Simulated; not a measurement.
Crystal: HfC.

```
Hf C
1.0
    -1.39667    2.49718    1.84734
     1.39667   -2.49718    1.84734
     1.39667    2.49718   -1.84734
Hf C
1 1
Direct
  0.98471 0.98471 0.00000
  0.67945 0.17945 0.50000
```

The cell was built by a generator and needn't be a form met in nature.

Base run:

```yaml
Program: an electronic-structure code
Functional: PBEsol
Potentials_or_basis: built-in PAW
Cutoff: "420 eV (not typed: the program's choice for these potentials)"
k_mesh: 12 × 12 × 12
Occupations: fermi-dirac, width 0.05 eV
Spin: no spin polarisation
```

Its results: band gap on the k mesh 0.33 eV, indirect (least direct gap 0.84 eV); pressure 60.0 GPa; largest force 11.265 eV/Å.

After a change of settings the same cell gave: band gap on the k mesh 0.60 eV, indirect (least direct gap 1.04 eV); pressure 64.4 GPa; largest force 11.274 eV/Å. Which change was it?
A. functional from PBEsol to BLYP
B. functional from PBEsol to r2SCAN; cutoff from 420 eV (not typed: the program's choice for these potentials) to 500 eV (not typed: the program's choice for these potentials)
C. functional from PBEsol to PBE; occupations from fermi-dirac, width 0.05 eV to gaussian, width 0.021 eV

B.

r2SCAN gives the wider gap, since meta-GGAs in the generalised Kohn-Sham scheme recover part of the derivative discontinuity.

Caveats: the pressure on the cell as given is tens of GPa; spin-orbit coupling is left out, which moves the levels of the heavy elements; the PAW data sets come from PBE, with cores solved anew for the run's functional, which leaves a small shift of forces and pressure; forces of over 1 eV/Å show positions far from the minimum, so gaps and moduli don't describe the material at rest.

Wall time of the runs with 2 atoms in the input: PBE single point (12 runs), 5.5 to 9.2 s each; PBEsol band structure, 13 s; BLYP band structure, 15 s; r2SCAN band structure, 20 s. They ran on 2 threads of Intel Xeon at 2.7 GHz. Launch command: `dft run input.yaml --threads 2 --pin off --max-ram 5632MiB --backend cpu --events-out ev --progress --plain --runs-dir out`. Each time covers all that its run computed. The hosts were shared, and the program was a development build.
